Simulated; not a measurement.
**Be3Ag: before and after**

Level of theory: DFT PBE, scalar-relativistic, plane waves, PAW. Settings: cutoff 420 eV, Γ-centred meshes no coarser than 0.19 Å⁻¹ for metals and 0.3 Å⁻¹ for insulators (2π included), Gaussian smearing.

The start was the A15 type (Pm-3n, No. 223), relaxed within its symmetry. A cell of 8 atoms (1 times the primitive one) was then disturbed at random, relaxed without symmetry and relaxed once more on a fine mesh. The k mesh leaves about 4 meV/atom of noise in metals.

Before:

```
Be Ag
1.0
     4.40984    0.00000    0.00000
     0.00000    4.40984    0.00000
     0.00000    0.00000    4.40984
Be Ag
6 2
Cartesian
  0.0000 2.2049 1.1025
  0.0000 2.2049 3.3074
  1.1025 0.0000 2.2049
  3.3074 0.0000 2.2049
  2.2049 3.3074 0.0000
  2.2049 1.1025 0.0000
  0.0000 0.0000 0.0000
  2.2049 2.2049 2.2049
```

After:

```
Be Ag
1.0
     3.27273    1.88951    2.29609
    -3.27273    1.88951    2.29609
     0.00000   -3.77903    2.29609
Be Ag
6 2
Direct
  0.67754 0.32246 0.00000
  0.73687 0.26313 0.50000
  0.00000 0.67754 0.32246
  0.50000 0.73687 0.26313
  0.26313 0.50000 0.73687
  0.32246 0.00000 0.67754
  0.79656 0.79656 0.79656
  0.20344 0.20344 0.20344
```

Q: Is this a distortion of the same structure or a reconstruction, and what lowers the energy?

A: A distortion: the Be–Ag network is kept, and Pm-3n (No. 223) becomes R32 (No. 155). Each Be has on average 7 Be contacts in place of 10, shorter on average (2.60 → 2.38 Å); Ag–Ag bonds form, at 2.80 Å where the closest pair was 3.82 Å apart.

Q: What does it gain?

A: 85 meV/atom, with the volume going from 10.72 to 10.65 Å³/atom. Against the elements the energy goes from 0.24 to 0.16 eV/atom, so the compound stays hypothetical.

Cost: 4 runs of about 10 core-minutes in all, on Arm Neoverse V1 (shared hosts).